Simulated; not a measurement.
# TePb (rocksalt type): a single-point run

Wanted: a converged single-point run for TePb (rocksalt type), and a check of what comes out. The structure is shown as the input types it.

Computed with an electronic-structure code (DFT, PBE, norm-conserving pseudopotentials, the program's default files, scalar-relativistic, unless a step's input says otherwise).

## 1. Starting point

The structure is cubic, space group Fm-3m (No. 225). Conventional cell: a = 6.567 Å, b = 6.567 Å, c = 6.567 Å, α = 90.00°, β = 90.00°, γ = 90.00°. Around Pb (site symmetry m-3m) lie 6 Te at 3.28 Å. Te (site symmetry m-3m) has 6 Pb at 3.28 Å as nearest neighbours.

Coordinates:

```
CELL_PARAMETERS angstrom
0.00000 3.28362 3.28362
3.28362 0.00000 3.28362
3.28362 3.28362 0.00000
ATOMIC_POSITIONS crystal
Pb 0.00000 0.00000 0.00000
Te 0.50000 0.50000 0.50000
```

## 2. Input and run

input.yaml

```yaml
crystal:
  lattice:
    - [0.0, 3.2836156682, 3.2836156682]
    - [3.2836156682, 0.0, 3.2836156682]
    - [3.2836156682, 3.2836156682, 0.0]
  atoms:
    - { symbol: Pb, position: [0.0, 0.0, 0.0] }
    - { symbol: Te, position: [0.5, 0.5, 0.5] }
kpoints:
  mp_grid: { grid: [11, 11, 11] }
scf:
  occupations: { method: fermi_dirac, width: 0.1 }
  convergence: { dr2_threshold: 1.0e-20 }
  max_iter: 75
hamiltonian:
  xc: pbe
  pseudopotentials: { kind: nc }
output:
  forces: true
  stress: true
  eigenvalues: true
```

On the command line:

```sh
dft run input.yaml --threads 1 --pin off --max-ram 2048MiB --backend cpu --events-out ev --progress --plain --runs-dir out
```

Q: Will this input give a usable result? If not, why, and what should change?

The run converged and reported no error. That alone doesn't make the input a sound one.

In the input, scf.convergence.dr2_threshold is 1.0e-20. The risk: threshold needlessly tight. Once met, so tight a threshold does no harm; it costs cycles.

Run again and compare: delete scf.convergence.dr2_threshold (the default then holds).

Of two timed runs behind this (inputs of 2 atoms), the shorter took 31 s of wall time and the longer 38 s, on one thread of Arm Neoverse V1. The hosts were shared with other jobs. The program was a development build.
